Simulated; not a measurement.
AlP built on the wurtzite prototype, relaxed with r2SCAN. It is hexagonal, P6_3mc (No. 186); a = 3.867 Å, c = 6.352 Å in the conventional setting, 20.56 Å³ an atom. Al has 4 P at 2.37–2.38 Å; P has 4 Al at 2.37–2.38 Å.

The axes x, y and z are those of this cell:
```
CELL_PARAMETERS angstrom
3.86657 0.00000 0.00000
-1.93328 3.34855 0.00000
0.00000 0.00000 6.35211
ATOMIC_POSITIONS crystal
Al 0.33333 0.66667 0.00016
Al 0.66667 0.33333 0.50016
P 0.33333 0.66667 0.37484
P 0.66667 0.33333 0.87484
```

Unstrained: With PBE the valence top lies at Γ and the conduction bottom at M, 1.951 eV higher; the smallest vertical gap, at Γ, is 2.409 eV. The r2SCAN gap is indirect, 2.300 eV (Γ to M), below the direct gap of 2.912 eV at Γ. With HSE06 the valence top lies at Γ and the conduction bottom at M, 2.668 eV higher; the smallest vertical gap, at Γ, is 3.226 eV. Meshes: PBE 12×12×4, r2SCAN 12×12×4, HSE06 6×6×4. Strains are changes of length per length. After each strain the atoms were relaxed again with r2SCAN within the symmetry that the strain leaves, so tilts or polar shifts that break it weren't tested; points keep the names that they have in the unstrained zone. No spin polarisation and no zero-point or thermal motion; the cell was built from a prototype and may be hypothetical.

Question: For epitaxial +1.0 % in the xy plane, how far does the free direction move, and what happens to the gap?

Answer: The normal strain at zero normal stress is -0.45 %, 0.45 of the in-plane strain with the sign turned. PBE: the gap goes from 1.951 to 1.927 eV (-0.024 eV); with r2SCAN the top three valence levels at Γ, grouped 2+1 from the top over 126 meV, become 2+1 over 11 meV. r2SCAN: the gap goes from 2.300 to 2.272 eV (-0.028 eV). HSE06: the gap goes from 2.668 to 2.641 eV (-0.027 eV).

Question: Apply uniaxial +1.5 % along x, other directions held. How far does the gap move, against the unstrained cell?

Answer: PBE: the gap goes from 1.951 to 1.799 eV (-0.152 eV); the M points, equivalent before, split by 157 meV, and the conduction bottom lies at those like (0, 1/2, 0); with r2SCAN the top three valence levels at Γ, grouped 2+1 from the top over 126 meV, become 1+1+1 over 110 meV. r2SCAN: the gap goes from 2.300 to 2.137 eV (-0.163 eV); the M points, equivalent before, split by 165 meV, and the conduction bottom lies at those like (0, 1/2, 0). HSE06: the gap goes from 2.668 to 2.508 eV (-0.160 eV); the M points, equivalent before, split by 164 meV, and the conduction bottom lies at those like (0, 1/2, 0). The r2SCAN energy rises by 2.3 meV an atom.

Question: Estimate what epitaxial +5.0 % in the xy plane, free normal strain -2.11 % does to the gap.

Answer: PBE: the gap goes from 1.951 to 1.311 eV (-0.640 eV); it turns from indirect (Γ → M) to direct (Γ); with r2SCAN the top three valence levels at Γ, grouped 2+1 from the top over 126 meV, become 1+2 over 293 meV. r2SCAN: the gap goes from 2.300 to 1.747 eV (-0.553 eV); it turns from indirect (Γ → M) to direct (Γ). HSE06: the gap goes from 2.668 to 2.062 eV (-0.606 eV); it turns from indirect (Γ → M) to direct (Γ). The r2SCAN energy rises by 60.2 meV an atom.

Question: Estimate what uniaxial -1.5 % along z, other directions held does to the gap.

Answer: PBE: the gap goes from 1.951 to 1.898 eV (-0.053 eV); with r2SCAN the top three valence levels at Γ, grouped 2+1 from the top over 126 meV, become 2+1 over 3 meV. r2SCAN: the gap goes from 2.300 to 2.248 eV (-0.052 eV). HSE06: the gap goes from 2.668 to 2.615 eV (-0.053 eV). The r2SCAN energy rises by 2.8 meV an atom.

The meshes of the hybrids are coarse, so their gaps aren't converged to the digits shown.

The splittings at Γ are without spin-orbit coupling, which regroups them where it is of like size or larger.

Wall-clock times with 4 atoms in the input: PBE single point (5 runs), 2.6 to 6.3 s each; r2SCAN single point (5 runs), 5.8 to 13 s each; HSE06 single point (5 runs), 61 s to 2 min each. They ran on 4 threads of Intel Xeon at 2.7 GHz. Launch command: `dft run input.yaml --threads 4 --pin off --max-ram 4608MiB --backend cpu --events-out ev --progress --plain --runs-dir out`. The times give a sense of scale, and aren't a controlled comparison. The hosts were shared, and the program was a development build.
